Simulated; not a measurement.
# Structural relaxation of random alloy of the diamond Si-Ge line, x = 0.25 (64 atoms), part 2 of 3

Aim: bring random alloy of the diamond Si-Ge line, x = 0.25 (64 atoms) to a nearby minimum of the energy and see what moves.

Kohn-Sham DFT, PBE, PAW (set soft_2), plane waves.

The cell: 48 Si and 16 Ge. The host structure and its lattice constant were typed by rule, without a check against the phase diagram. Only the Γ point is sampled in the main run, in a cell whose shortest periodic width is 11 Å.

So far. Step 3 (Cell and atoms relaxed): The relaxation changed the energy by -13.6 meV/atom, and atoms moved by 0.053 Å r.m.s., 0.099 Å at most.

## 5. Single point at the relaxed geometry

The electronic structure is read at the final geometry, in a run of its own.

input.yaml reads:

```yaml
crystal:
  lattice:
    - [11.09234, 0.00048, -0.00028]
    - [0.00048, 11.09199, -0.0007]
    - [-0.00028, -0.0007, 11.09363]
  atoms:
    - { symbol: Si, position: [2.0e-05, 0.9951, 0.00026] }
    - { symbol: Ge, position: [0.12663, 0.12181, 0.12301] }
    - { symbol: Ge, position: [0.99663, 0.25081, 0.25185] }
    - { symbol: Si, position: [0.121, 0.37884, 0.37709] }
    [... 54 atom lines left out ...]
    - { symbol: Si, position: [0.50135, 0.7499, 0.7488] }
    - { symbol: Si, position: [0.62466, 0.87045, 0.8757] }
    - { symbol: Si, position: [0.74952, 0.50022, 0.74938] }
    - { symbol: Si, position: [0.87288, 0.62692, 0.87241] }
    - { symbol: Si, position: [0.75122, 0.74806, 0.49875] }
    - { symbol: Si, position: [0.87709, 0.87044, 0.62209] }
kpoints:
  mp_grid: { grid: [1, 1, 1] }
hamiltonian:
  xc: pbe
scf:
  occupations: { method: fermi_dirac, width: 0.025 }
output:
  forces: true
  stress: true
  populations: true
  dos:
    method: { smearing: { sigma: 0.08 } }
    de: 0.05
    projected: { site_lists: { Ge: [Ge], Si: [Si] } }
  eigenvalues: true
  write_density: true
  write_potential: true
  volumetric_format: npy
```

On the command line:

```
$ dft run input.yaml --threads 4 --pin off --max-ram 8192MiB --backend cpu --events-out ev --progress --plain --runs-dir out
```

The program printed:

```text
[...]
Crystal: 64 atoms, lattice volume = 1364.917 Å³
Basis set: ecut = 420 eV, 26745 PW (Γ), exchange–correlation on 150×150×150 points (8 copies of the dense FFT grid, shifted against one another)
Bands: 272, of which v1, the nominal top of the filled ones, is band 208 counted from 1 (207 counted from 0)
Symmetry: 1 space group operations
[...]
k-points: 1
[...]
SCF iter   1: F=—  HF=-99230.812156 eV  |F-HF|=—  |Δ(HF+E_count)|=         —  Δρ=1.87e-3  dr2=1.06e-1  ethr=1.77e-3  ⟨swp⟩=7.0  Hψ=1236  notcnv=0  defer=21
[...]
SCF iter   8: F=-99230.787275 eV  HF=-99230.787275 eV  |F-HF|=7.19e-9  |Δ(HF+E_count)|=   1.42e-7  Δρ=1.22e-6  dr2=1.81e-8  ethr=2.40e-11  ⟨swp⟩=22.0  Hψ=2468  notcnv=0
SCF 1 converged in 8 iterations: F = -99230.787275 eV  dr2 = 1.81e-8
[...]
SCF converged after 8 iterations
Free energy (F): -99230.787275 eV
[...]
Internal energy: -99230.787264 eV  (E = F + TS)
E sigma→0 (E₀):  -99230.787270 eV
Entropy (-TS):   -0.000011 eV (-0.000 meV/atom)
Fermi energy:    6.897097 eV
[...]
--- Forces (eV/Å), atoms counted from 1 ---
  atom   1  Si     0.00017016     0.00004271    -0.00147630
  atom   2  Ge    -0.00054428    -0.00049745    -0.00095075
  atom   3  Ge    -0.00072940     0.00129152    -0.00047501
  atom   4  Si     0.00077487    -0.00074458    -0.00009401
  atom   5  Si     0.00066193     0.00021923    -0.00057882
  atom   6  Ge     0.00066141    -0.00074583    -0.00062623
  atom   7  Si    -0.00105750    -0.00119842     0.00037906
  atom   8  Ge     0.00196318     0.00036137     0.00024582
  atom   9  Si    -0.00059280     0.00008500    -0.00028901
  atom  10  Ge    -0.00106542    -0.00073859    -0.00052230
  atom  11  Si     0.00018053     0.00041084    -0.00098379
  atom  12  Si     0.00173956    -0.00019277     0.00010026
  atom  13  Si     0.00016050    -0.00034944    -0.00017239
  atom  14  Si    -0.00002504     0.00099811    -0.00034125
[...]
atom  63  Si     0.00112919     0.00047649     0.00013819
  atom  64  Si     0.00075602    -0.00030731     0.00082892
  max |Σ_I F_I| component: 6.02e-6 eV/Å
--- Stress (GPa, compression-positive) ---
        0.004233       0.000953       0.000201
        0.000953      -0.001193      -0.000255
        0.000201      -0.000255       0.001843
  P = ⅓ Tr σ = 0.0016 GPa (0.016 kbar)
--- Band table (eV) ---
[...]
--- Löwdin populations: 64 sites ---
  site symbol       q [e]
     0     Si      3.9301
     1     Ge     14.0317
     2     Ge     14.0293
[...]
63     Si      3.9457
  spilling = 0.004910 (of n_electrons = 416.000000)
```

It took 16 s on 4 threads of Arm Neoverse V1, shared host; peak memory 1.4 GiB.

Numbers from this run:

```
free energy                                      : -99230.7873 eV
free energy per atom                             : -1550.4811 eV/atom
SCF cycles                                       : 8
pressure                                         : 0.001628 GPa
r.m.s. force component                           : 0.00071 eV/Å
longest force                                    : 0.00277 eV/Å
Fermi energy                                     : 6.897 eV
gap (highest filled to lowest empty level) : 0.6193 eV
spilling of the projection                       : 0.00491
```

Löwdin charges by element and coordination (they lack the spilled electrons, 0.032 e an atom on average):

```tsv
element	coordination	atoms	mean charge (e)	spread	least	most
Ge	all	16	-0.0296	0.0166	-0.0528	0.0099
Si	all	48	0.0524	0.0172	0.0298	0.0943
```

Charge against the make-up of the first shell:

```tsv
Si neighbours of Si	atoms	mean charge (e)
1	2	0.094
2	12	0.072
3	16	0.053
4	18	0.034
```

States in the cell by windows of 1 eV, zero at the Fermi level; the larger projections on atomic orbitals stand beside the total:

```tsv
from (eV)	to (eV)	total	Si p	Ge p	Si s	Ge s
-10	-9	1.4	0.2	0.1	1.0	0.1
-9	-8	34.3	9.8	2.9	15.6	5.8
-8	-7	9.7	4.6	1.6	2.9	0.4
-7	-6	11.8	5.0	1.1	3.8	1.8
-6	-5	12.2	4.8	1.7	4.9	0.6
-5	-4	44.5	31.0	7.1	4.5	1.4
-4	-3	27.5	17.8	8.2	1.2	0.2
-3	-2	24.0	18.2	5.6	0.0	0.0
-2	-1	40.0	28.5	11.1	0.0	0.0
-1	0	6.0	4.0	1.8	0.0	0.0
0	1	31.8	13.2	3.8	8.5	3.2
1	2	18.7	8.7	2.2	3.9	1.7
2	3	28.1	12.7	4.2	4.1	0.8
3	4	30.4	14.6	4.3	0.5	0.2
```

Between -25 and -10 eV lie 205 more states.

The levels nearest the highest filled one (over half full), pooled over k-points and spins:

```tsv
level less the highest filled one (eV)	occupation
-1.16	2
-1.13	2
-1.08	2
-0.0186	2
-0.0133	2
0	2
0.619	0
0.632	0
0.679	0
0.706	0
0.773	0
0.782	0
```

Valence density in the ac plane at fractional y = 0.122, with atoms of Ge and Si within 0.2 Å of it. It is the smooth field of the valence electrons, not physical close to the nuclei.

Ten steps, logarithmic in the rise over the least value, from '_' (0 e/Å³) to '@' (35 e/Å³), each cell a mean:
```
__________________............____________________..........__
__________________............__________________..::==++==::..
________________......____....__________________..--%%@@##--..
________________......____....__________________..::**##++::..
__________________............__________________....::::::..__
______________________________________________________________
__............____________________..........__________________
__..::++++::..__________________....--++==::..________________
__..++@@@@++::..________________..::##@@%%--..________________
__..==####==..__________________..::++%%**--..________________
__....::::....____________________..::::::....________________
______________________________________________________________
____________________........______________________..........__
__________________..::====::..__________________..............
________________..::++@@%%==..__________________....____......
________________..::++%%%%==..__________________......__......
__________________..::----::..__________________............__
____________________........__________________________________
____..........____________________............________________
__..::====--..__________________..............________________
__..==%%@@**::..________________......____....________________
__..--##%%++::..________________......__......________________
__....::--::..____________________............________________
______......__________________________________________________
```
Columns run along a (11.1 Å), rows up along c (11.1 Å). Atoms in or near the plane, at fractional coordinates: Ge at (0.13, 0.12), Ge at (0.37, 0.37), Ge at (0.12, 0.63), Si at (0.37, 0.87), Si at (0.63, 0.13), Si at (0.87, 0.38), Ge at (0.63, 0.63), Ge at (0.88, 0.88).

Electrostatic potential energy in the ac plane at fractional y = 0.122, with atoms of Ge and Si within 0.2 Å of it. With pseudopotentials it is smooth inside the atoms' cores, unlike the true potential.

Ten even steps from '0' (-37 eV) to '9' (10 eV), each cell a mean:
```
9999999999888899999999999877789
9999999998422589999999998632368
9999999986000179999999998310148
9999999996100279999999998521258
9999999998645789999999999865689
9999999999989999999999999999999
9987789999999999998778999999999
9753247999999999974236899999999
9620026899999999841003799999999
9731136999999999852114899999999
9875568999999999986557999999999
9999999999999999999999999999999
9999999999888899999999999887899
9999999998533589999999998621379
9999999986200369999999997200048
9999999996201379999999998400158
9999999998644689999999999865689
9999999999988999999999999999999
9988789999999999998788999999999
9853347999999999973125899999999
9730025899999999850002799999999
9731026899999999861003899999999
9875468999999999986557999999999
9998899999999999999999999999999
```
Columns run along a (11.1 Å; values clipped at the 3rd and 97th percentile), rows up along c (11.1 Å). Atoms in or near the plane, at fractional coordinates: Ge at (0.13, 0.12), Ge at (0.37, 0.37), Ge at (0.12, 0.63), Si at (0.37, 0.87), Si at (0.63, 0.13), Si at (0.87, 0.38), Ge at (0.63, 0.63), Ge at (0.88, 0.88).

Mean Löwdin charges: Ge -0.03, Si +0.05 e (they miss 0.49 % of the electrons, so they add up to more than the cell's charge). Charges this small depend on the projection, at times even in sign. The charge on Si changes by -0.019 e for each Si neighbour that takes the place of another kind, on average. The largest share in the top eV of filled states is Si p (67 % of the projected weight), and in the lowest eV of empty states Si p (46 % of the projected weight).

A closer look about Si35, whose charge lies farthest from its element's mean: 17 atoms, nearest first, numbered in the order of the input, with positions taken from that point.

```tsv
atom	x	y	z	distance (Å)	bonds	Löwdin charge (e)
Si35	0.00	0.00	0.00	0.00	4	0.09
Si34	1.38	-1.36	-1.34	2.36	4	0.05
Ge6	-1.43	-1.39	1.35	2.41	4	-0.02
Ge8	-1.40	1.39	-1.40	2.42	4	-0.03
Ge36	1.37	1.42	1.41	2.43	4	-0.05
Si39	2.71	0.05	-2.72	3.84	4	0.05
Ge33	-0.04	-2.76	-2.74	3.89	4	-0.05
Si37	2.74	-2.76	0.03	3.89	4	0.03
Si49	0.02	2.81	-2.75	3.93	4	0.07
Si53	2.75	2.83	0.01	3.95	4	0.05
Si47	2.78	0.03	2.81	3.95	4	0.07
Ge41	-0.03	-2.81	2.79	3.96	4	-0.01
Ge15	-2.83	0.04	2.78	3.97	4	0.01
Si7	-2.81	0.01	-2.81	3.97	4	0.07
Si5	-2.82	-2.82	0.02	3.99	4	0.07
Ge21	-2.82	2.83	0.05	4.00	4	-0.03
Si57	-0.02	2.85	2.81	4.00	4	0.07
```

## 6. K-mesh 2×2×2

A denser mesh tests the sampling of the Brillouin zone.

input.yaml, as its differences from that of step 5:

```diff
@@ -8,3 +8,3 @@
 kpoints:
-  mp_grid: { grid: [1, 1, 1] }
+  mp_grid: { grid: [2, 2, 2] }
 hamiltonian:
@@ -22,4 +22 @@
   eigenvalues: true
-  write_density: true
-  write_potential: true
-  volumetric_format: npy
```

The program printed:

```text
[...]
Crystal: 64 atoms, lattice volume = 1364.917 Å³
Basis set: ecut = 420 eV, 26745 PW (Γ), exchange–correlation on 150×150×150 points (8 copies of the dense FFT grid, shifted against one another)
Bands: 272, of which v1, the nominal top of the filled ones, is band 208 counted from 1 (207 counted from 0)
Symmetry: 1 space group operations
[...]
k-points: 8
[...]
SCF iter   1: F=—  HF=-99237.662093 eV  |F-HF|=—  |Δ(HF+E_count)|=         —  Δρ=1.33e-3  dr2=6.48e-2  ethr=1.77e-3  ⟨swp⟩=6.1  Hψ=9112  notcnv=0  defer=187
[...]
SCF iter   7: F=—  HF=-99237.652210 eV  |F-HF|=—  |Δ(HF+E_count)|=   2.14e-6  Δρ=3.86e-6  dr2=1.90e-7  ethr=4.05e-10  ⟨swp⟩=2.0  Hψ=3396  notcnv=0  defer=376
SCF iter   8: F=-99237.652210 eV  HF=-99237.652210 eV  |F-HF|=3.13e-9  |Δ(HF+E_count)|=   6.71e-8  Δρ=1.12e-6  dr2=1.68e-8  ethr=2.40e-11  ⟨swp⟩=13.4  Hψ=12692  notcnv=0
SCF 1 converged in 8 iterations: F = -99237.652210 eV  dr2 = 1.68e-8
[...]
SCF converged after 8 iterations
Free energy (F): -99237.652210 eV
[...]
Internal energy: -99237.652207 eV  (E = F + TS)
E sigma→0 (E₀):  -99237.652208 eV
Entropy (-TS):   -0.000003 eV (-0.000 meV/atom)
Fermi energy:    6.827018 eV
[...]
Σ components = -99237.652210   (vs F -99237.652210, Δ=0.00e0)
--- Forces (eV/Å), atoms counted from 1 ---
  atom   1  Si    -0.01069888    -0.01407538     0.00084865
  atom   2  Ge     0.00726745     0.00257117    -0.00749155
  atom   3  Ge    -0.00251440     0.00048397     0.00066223
  atom   4  Si    -0.01178933     0.01505486     0.01062713
[...]
atom  64  Si     0.01872891     0.00054445    -0.00795448
  max |Σ_I F_I| component: 8.49e-6 eV/Å
--- Stress (GPa, compression-positive) ---
       -0.547235      -0.001798       0.001223
       -0.001798      -0.537338       0.000683
        0.001223       0.000683      -0.555686
  P = ⅓ Tr σ = -0.5468 GPa (-5.468 kbar)
--- Band table (eV; the first three rows and the last of 8) ---
[...]
--- Löwdin populations: 64 sites ---
  site symbol       q [e]
     0     Si      3.9309
     1     Ge     14.0254
     2     Ge     14.0245
[...]
63     Si      3.9487
  spilling = 0.004991 (of n_electrons = 416.000000)
```

Run time: 2.4 min. Hardware: 4 threads; peak memory 6.2 GiB; 9.3 min of CPU time.

The program notes that it cut back its work space to fit the memory limit.

Geometry and reference: those of the single point at the relaxed geometry.

Forces differ from those of the single point at the relaxed geometry by 11 meV/Å r.m.s.; the energy by -107 meV/atom, the pressure by -0.55 GPa and the gap by -0.035 eV. It took roughly 8.7 times the reference's time (one timing each, with unlike analyses asked), in 8 cycles against 8.

## 7. Functional HSE06

HSE06 mixes in a quarter of exact exchange at short range, which counters self-interaction, at a higher cost.

This step: Kohn-Sham DFT, HSE06, PAW (set soft_2), plane waves.

input.yaml, as its differences from that of step 6:

```diff
@@ -8,5 +8,5 @@
 kpoints:
-  mp_grid: { grid: [2, 2, 2] }
+  mp_grid: { grid: [1, 1, 1] }
 hamiltonian:
-  xc: pbe
+  xc: hse06
 scf:
```

The program printed:

```text
Warning: output.stress: scf.convergence.dr2_threshold = 1e-7 eV (the SCF's general default) is looser than the 1.6e-9 eV advised for a printed stress (1e-10 eV for each atom of the cell: 64, of which 16 are counted). What an SCF threshold leaves in a stress goes as its square root, and in the free energy as the threshold itself, and one threshold admits the most on a small cell: [...]
Warning: output.stress: scf.exx.energy_threshold = 1e-6 eV is looser than the 1.6e-7 eV advised for a stress under a hybrid functional (1e-8 eV for each atom of the cell: 64, of which 16 are counted). Every SCF of the exchange loop can meet its threshold on dr2 while the loop round them stops early: [...]
exact exchange: scf.exx.singularity resolves to wigner_seitz, which cuts the screened interaction at the faces of the exchange supercell's Wigner-Seitz cell, so that each pair interacts once, at the shortest of its separations (the periodic images that this leaves out come, [...]
[...]
Crystal: 64 atoms, lattice volume = 1364.917 Å³
Basis set: ecut = 420 eV, 26745 PW (Γ), exchange–correlation on 150×150×150 points (8 copies of the dense FFT grid, shifted against one another)
Bands: 272, of which v1, the nominal top of the filled ones, is band 208 counted from 1 (207 counted from 0)
Symmetry: 1 space group operations
[...]
k-points: 1
[...]
SCF iter   1: F=—  HF=-99230.675080 eV  |F-HF|=—  |Δ(HF+E_count)|=         —  Δρ=1.81e-3  dr2=1.01e-1  ethr=1.77e-3  ⟨swp⟩=20.0  Hψ=1433  notcnv=11
[...]
SCF iter   5: F=—  HF=-99230.667887 eV  |F-HF|=—  |Δ(HF+E_count)|=   5.56e-5  Δρ=3.61e-5  dr2=4.72e-5  ethr=4.26e-8  ⟨swp⟩=6.0  Hψ=642  notcnv=0  defer=11
SCF iter   6: F=-99230.667888 eV  HF=-99230.667891 eV  |F-HF|=3.50e-6  |Δ(HF+E_count)|=   4.46e-6  Δρ=1.37e-5  dr2=7.71e-6  ethr=1.13e-8  ⟨swp⟩=4.0  Hψ=595  notcnv=0  defer=9
SCF 1 stopped early in 6 iterations: F = -99230.667888 eV  dr2 = 7.71e-6
[...]
Exchange kernel: α = 0.2500, screened, ω = 0.2079 Å⁻¹, Wigner–Seitz truncation, v(0) = 951.4484 eV·Å³, q-mesh 1×1×1, nearest image of the exchange supercell L = 11.09 Å, pair-density grid 48×48×48, without the augmentation charges, whose exchange is taken in its separable form (sized by the pseudopotential files, [...]
Frozen-core exchange: fock
SCF iter   1: F=—  HF=-99268.645586 eV  |F-HF|=—  |Δ(HF+E_count)|=         —  Δρ=6.72e-3  dr2=2.71e-1  ethr=1.85e-8  ⟨swp⟩=18.0  Hψ=1997  notcnv=0
[...]
SCF iter   7: F=—  HF=-99268.603053 eV  |F-HF|=—  |Δ(HF+E_count)|=   4.86e-3  Δρ=1.71e-4  dr2=1.80e-3  ethr=1.85e-8  ⟨swp⟩=5.0  Hψ=901  notcnv=0
SCF iter   8: F=-99268.602666 eV  HF=-99268.602708 eV  |F-HF|=4.26e-5  |Δ(HF+E_count)|=   3.45e-4  Δρ=4.58e-5  dr2=6.85e-5  ethr=1.85e-8  ⟨swp⟩=5.0  Hψ=653  notcnv=0
SCF 2 stopped early in 8 iterations: F = -99268.602666 eV  dr2 = 6.85e-5
  Residual-converged pass: ⟨swp⟩=5.0  Hψ=787  notcnv=0  max |occ|·‖R‖ = 6.4e-6 eV (tolerance 6.7e-6 eV)  dr2=6.68e-5  dr2_onsite=1.10e-6  max |Δocc| = 4.4e-16
hybrid outer 1: dexx = +1.775e-1 eV, tail = 3.95e-4 eV
[...]
Frozen-core exchange: fock
SCF iter   1: F=—  HF=-99268.604324 eV  |F-HF|=—  |Δ(HF+E_count)|=         —  Δρ=4.34e-5  dr2=6.10e-5  ethr=4.75e-7  ⟨swp⟩=10.0  Hψ=732  notcnv=0
[...]
SCF iter   7: F=—  HF=-99268.604323 eV  |F-HF|=—  |Δ(HF+E_count)|=   1.65e-7  Δρ=8.74e-7  dr2=3.86e-8  ethr=4.08e-12  ⟨swp⟩=6.0  Hψ=881  notcnv=0  defer=18
SCF iter   8: F=-99268.604323 eV  HF=-99268.604323 eV  |F-HF|=4.66e-10  |Δ(HF+E_count)|=   1.07e-8  Δρ=2.38e-7  dr2=1.30e-9  ethr=4.08e-12  ⟨swp⟩=4.0  Hψ=639  notcnv=0
SCF 3 converged in 8 iterations: F = -99268.604323 eV  dr2 = 1.30e-9
[...]
hybrid outer 2: dexx = +7.769e-6 eV, tail = 4.74e-8 eV, Δε = 1.87e-3 eV (about 2.78e-5 eV left of the loop's levels), ΔF = 7.24e-3 eV/Å (tail 5.01e-4)
hybrid SCF converged: 2 outer / 16 inner (+6 warm-up), last move |dexx| = 7.77e-6 eV, tail = 4.74e-8 eV
Stability not checked: this state was not tested for a lower state beside it, because the functional holds exact exchange (a hybrid, or Hartree-Fock), whose exchange loop this test does not read (fock_operator; see scf.lower_state_search)
Free energy (F): -99268.604324 eV
Frozen-core exchange: fock
[...]
Internal energy: -99268.604324 eV  (E = F + TS)
E sigma→0 (E₀):  -99268.604324 eV
Fermi energy:    6.835261 eV
[...]
Σ components = -99268.604324   (vs F -99268.604324, Δ=0.00e0)
--- Forces (eV/Å), atoms counted from 1 ---
  atom   1  Si    -0.00041140     0.06896253     0.00166945
  atom   2  Ge    -0.03299832     0.01850087     0.02215308
  atom   3  Ge     0.02453402    -0.02645016    -0.02661893
  atom   4  Si     0.03218006    -0.02967733    -0.02484610
[...]
atom  64  Si    -0.02308714     0.03358942     0.03094633
  max |Σ_I F_I| component: 8.09e-5 eV/Å
--- Stress (GPa, compression-positive) ---
       -1.843722      -0.000731       0.002296
       -0.000731      -1.847060       0.000710
        0.002296       0.000710      -1.847527
  P = ⅓ Tr σ = -1.8461 GPa (-18.461 kbar)
--- Band table (eV) ---
[...]
--- Löwdin populations: 64 sites ---
  site symbol       q [e]
     0     Si      3.9303
     1     Ge     14.0270
     2     Ge     14.0255
[...]
63     Si      3.9456
  spilling = 0.005190 (of n_electrons = 416.000000)
```

Elapsed: 3.8 min, on 4 threads; peak memory 3.3 GiB; 15 min of CPU time.

The program notes that the exchange threshold is loose for the stress and the SCF threshold is loose for the stress.

Geometry and reference: those of the single point at the relaxed geometry.

Forces differ from those of the single point at the relaxed geometry by 26 meV/Å r.m.s.; the pressure by -1.8 GPa and the gap by +0.62 eV. It took roughly 14 times the reference's time (one timing each, with unlike analyses asked), in 22 cycles against 8.

Read from the output:

```yaml
free_energy: -99268.6043 eV
free_energy_per_atom: -1551.0719 eV/atom
scf_cycles: 22
pressure: -1.846 GPa
r_m_s_force_component: 0.02556 eV/Å
longest_force: 0.06899 eV/Å
fermi_energy: 6.835 eV
spacing_of_highest_filled_and_lowest_empty_level: 1.24 eV
spilling_of_the_projection: 0.00519
```

Length of the force by element and coordination:

```tsv
element	coordination	atoms	mean length of the force (eV/Å)	spread	least	most
Ge	all	16	0.0406	0.022	0.0017	0.0669
Si	all	48	0.0365	0.0239	0.002	0.069
```

Löwdin charges by element and coordination (they lack the spilled electrons, 0.034 e an atom on average):

```tsv
element	coordination	atoms	mean charge (e)	spread	least	most
Ge	all	16	-0.0255	0.0151	-0.0464	0.0101
Si	all	48	0.0535	0.0155	0.0335	0.0911
```

Charge against the make-up of the first shell:

```tsv
Si neighbours of Si	atoms	mean charge (e)
1	2	0.091
2	12	0.071
3	16	0.054
4	18	0.037
```

Density of states as counts of states in windows of 1 eV (from the Fermi level), total and the larger projections:

```tsv
from (eV)	to (eV)	total	Si p	Ge p	Si s	Ge s
-18	-14	0.0	0.0	0.0	0.0	0.0
-14	-13	2.0	0.0	0.0	1.4	0.6
-13	-12	12.0	2.3	0.8	5.9	2.9
-12	-11	32.0	6.6	2.1	16.8	6.3
-11	-10	0.0	0.0	0.0	0.0	0.0
-10	-9	35.9	10.5	3.1	16.3	5.8
-9	-8	8.1	4.2	1.4	1.9	0.4
-8	-7	3.1	1.4	0.3	0.8	0.7
-7	-6	20.9	8.7	2.6	7.6	1.7
-6	-5	0.0	0.0	0.0	0.0	0.0
-5	-4	60.0	40.1	12.4	5.4	1.6
-4	-3	12.0	9.0	2.9	0.0	0.0
-3	-2	47.2	36.4	10.2	0.0	0.0
-2	-1	16.8	10.1	6.6	0.0	0.0
-1	0	6.0	4.0	1.8	0.0	0.0
0	1	13.7	5.9	1.4	3.0	1.5
1	2	18.3	7.2	2.5	5.6	1.7
2	3	32.0	16.2	4.8	5.3	2.0
3	4	28.0	12.0	4.0	2.6	0.6
```

The levels nearest the highest filled one (over half full), pooled over k-points and spins:

```tsv
level less the highest filled one (eV)	occupation
-1.25	2
-1.21	2
-1.16	2
-0.0197	2
-0.0148	2
0	2
1.24	0
1.25	0
1.29	0
1.32	0
1.39	0
1.40	0
```

[end of part 2 of 3]

[Long decimals in the printed logs are rounded to 6 places.]

[Logs are printed without paths, hosts, clocks, repeated set-up lines and the standing remarks that a program may print on its own settings, such as how far it seeks lower states.]

[Hosts, paths, dates, database ids (printed as entryN), source tags and the programs' standing remarks are cut or masked in the printed files.]

[A walk said to have stopped at its limit may instead have ended on an SCF cycle that didn't converge.]
